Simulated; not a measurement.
All numbers below come from DFT PBE, scalar-relativistic, plane waves, PAW. Settings: cutoff 420 eV, Γ-centred meshes spaced at most about 0.3 Å⁻¹ (2π included), Gaussian smearing. No spin polarisation in the final relaxations.

These are static total energies at zero pressure. All come from trial cells, and lower structures may exist.

Question: These unrelaxed guesses for Sn3SeS2 are each relaxed within their symmetry. Order them by the energy at which they end, lowest first.
A.

```
CELL_PARAMETERS angstrom
2.12160 -5.87174 0.00000
2.12160 5.87174 0.00000
0.00000 0.00000 12.81860
ATOMIC_POSITIONS crystal
Sn 0.38000 0.62000 0.58333
Sn 0.38000 0.62000 0.91667
Sn 0.38000 0.62000 0.25000
Sn 0.62000 0.38000 0.75000
Sn 0.62000 0.38000 0.08333
Sn 0.62000 0.38000 0.41667
Se 0.15100 0.84900 0.25000
Se 0.84900 0.15100 0.75000
S 0.15100 0.84900 0.58333
S 0.15100 0.84900 0.91667
S 0.84900 0.15100 0.08333
S 0.84900 0.15100 0.41667
```

B.

```
CELL_PARAMETERS angstrom
-2.11118 2.11118 8.95697
2.11118 -2.11118 8.95697
2.11118 2.11118 -8.95697
ATOMIC_POSITIONS crystal
Sn 0.00000 0.00000 0.00000
Sn 0.66667 0.66667 0.00000
Sn 0.33333 0.33333 0.00000
Se 0.50000 0.50000 0.00000
S 0.83333 0.83333 0.00000
S 0.16667 0.16667 0.00000
```

Answer: A (ends in Cmcm, 0 meV/atom), B (ends in I4/mmm, 22 meV/atom).

No dispersion correction is applied, so the spacing and binding between layers, chains or molecules are poorly described (Cmcm), and this can change margins and order among such cells. Cells relaxed within their symmetry can be saddle points. Some structure types and database cells were kept out of the candidates from the start, so a known form may be missing.

Time and hardware: of two of the runs behind this (PBE cell relaxation; inputs of 6 to 12 atoms), the shorter needed 19 min of wall time and the longer 21 min, on one thread of Intel Xeon at 2.5 GHz (Skylake/Cascade Lake). Launch command: `dft run input.yaml --threads 1 --pin off --max-ram 2560MiB --backend cpu --events-out ev --progress --plain --runs-dir out`. The hosts were shared, so the times are rough. The program was a development build.
